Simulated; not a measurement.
An input:

```yaml
crystal:
  lattice:
    - [3.929025598, 0.0, 0.0]
    - [-1.964512799, 3.40263598, 0.0]
    - [0.0, 0.0, 6.344211282]
  atoms:
    - { symbol: La, position: [0.3333333333, 0.6666666667, 0.25] }
    - { symbol: La, position: [0.6666666667, 0.3333333333, 0.75] }
hamiltonian:
  xc: pbe
  pseudopotentials:
    kind: paw
    paw:
      La: "pseudopotentials/La.paw"
basis:
  ecutwfc: 420
  fft_grid_basis: typed
kpoints:
  mp_grid: { grid: [16, 16, 9], shift: [0, 0, 0] }
magnetization:
  spin_polarized: false
scf:
  occupations: { method: fermi_dirac, width: 0.1 }
output:
  stress: true
```

Terminal output

```
Engine: dft, x86_64-unknown-linux-gnu
Pseudopotentials: kind: paw
Pseudopotential: La, paw, valence charge 11, recommended cutoff 420 eV (normal) 
Functional definition: PBE
  parameter kappa = 0.804
  parameter beta = 0.06672455060314922
  exchange = pbe_x(kappa = kappa, mu = beta*pi^2/3)
  correlation = pbe_c(beta = beta)
Crystal: 2 atoms, lattice volume = 84.816 Å³
Basis set: ecut = 420 eV, 1701 PW (Γ)
Bands: 15, of which v1, the nominal top of the filled ones, is band 11 counted from 1 (10 counted from 0)
Symmetry: 24 space group operations
Space group: P63/mmc (ITA 194), of the structure as read, at distance tolerance 4.4e-5 Å
k-points: 150 of 2304
Non-local potential: La, projectors of the file, l = 0: 3, l = 1: 2, l = 2: 2, l = 3: 3
PAW form: soft (Blöchl's): semilocal exchange-correlation on the pseudo side does not see the compensation charge
PAW one-centre angular grid: La, 590 points (default); XC on 64 Gauss nodes
Initial density: superposition of atomic densities (neutral atoms: chi_scale 0, normalization atom), corrected by the library's trained network
Initial wavefunctions: pseudopotential atomic-orbital guess
Functional: x = pbe(κ = 0.804, μ = 0.2195149727645171), c = pbe(β = 0.06672455060314922)
SCF iter   1: F=—  HF=-12500.117652 eV  |F-HF|=—  |Δ(HF+E_count)|=         —  Δρ=2.45e-3  dr2=2.68e-3  ethr=1.77e-3  ⟨swp⟩=6.3  Hψ=12543  notcnv=0
SCF iter   2: F=—  HF=-12500.119578 eV  |F-HF|=—  |Δ(HF+E_count)|=   1.93e-3  Δρ=1.49e-3  dr2=1.18e-3  ethr=1.22e-5  ⟨swp⟩=2.3  Hψ=5343  notcnv=0
SCF iter   3: F=—  HF=-12500.121119 eV  |F-HF|=—  |Δ(HF+E_count)|=   1.54e-3  Δρ=2.77e-4  dr2=5.69e-5  ethr=5.35e-6  ⟨swp⟩=2.1  Hψ=4074  notcnv=0
SCF iter   4: F=—  HF=-12500.121109 eV  |F-HF|=—  |Δ(HF+E_count)|=   9.13e-6  Δρ=9.35e-5  dr2=1.05e-5  ethr=2.59e-7  ⟨swp⟩=2.0  Hψ=4195  notcnv=0
SCF iter   5: F=—  HF=-12500.121109 eV  |F-HF|=—  |Δ(HF+E_count)|=   3.54e-7  Δρ=3.13e-5  dr2=9.98e-7  ethr=4.75e-8  ⟨swp⟩=2.8  Hψ=4040  notcnv=0
SCF iter   6: F=-12500.121109 eV  HF=-12500.121109 eV  |F-HF|=1.15e-8  |Δ(HF+E_count)|=   1.74e-7  Δρ=3.97e-6  dr2=1.07e-8  ethr=4.55e-10  ⟨swp⟩=3.4  Hψ=10566  notcnv=0
SCF 1 converged in 6 iterations: F = -12500.121109 eV  dr2 = 1.07e-8
SCF converged after 6 iterations
Free energy (F): -12500.121109 eV
Harris-Foulkes:  -12500.121109 eV  (|F-HF|=1.15e-8)
Internal energy: -12499.978718 eV  (E = F + TS)
E sigma→0 (E₀):  -12500.049914 eV
Entropy (-TS):   -0.142391 eV (-71.196 meV/atom)
Fermi energy:    9.423246 eV
--- Per-component energies (eV) ---
  E_band       = -129.113240
  E_kinetic    = 381.079069
  E_local      = -757.100399  (includes V_loc(G=0)·N_el)
  E_nonlocal   = 189.389106
  E_hartree    = 237.624562
  E_xc         = -276.243416
  E_vxc        = -291.841799  (∫ρ·V_xc dr)
  E_paw        = -10831.725228  (= ΣΔE_a)
  E_vpaw       = -125.888268  (= ΣTr[D̂ρ^β])
  E_aug_tail   = -0.000000  (compensation charges beyond the density's cutoff)
  E_ewald      = -1443.002412
  E_smearing   = -0.142391  (= −TS)
  E_closure    = 0.000000  (closes the sum)
  Σ components = -12500.121109   (vs F -12500.121109, Δ=0.00e0)
--- Stress (GPa, compression-positive) ---
       -2.422430       0.000000       0.000000
        0.000000      -2.422430       0.000000
        0.000000       0.000000      -2.719032
  P = ⅓ Tr σ = -2.5213 GPa (-25.213 kbar)
```

The PBE equation of state behind this (2 atoms in its input) needed 16 s of wall time on one thread (processor not recorded). The program was a development build.
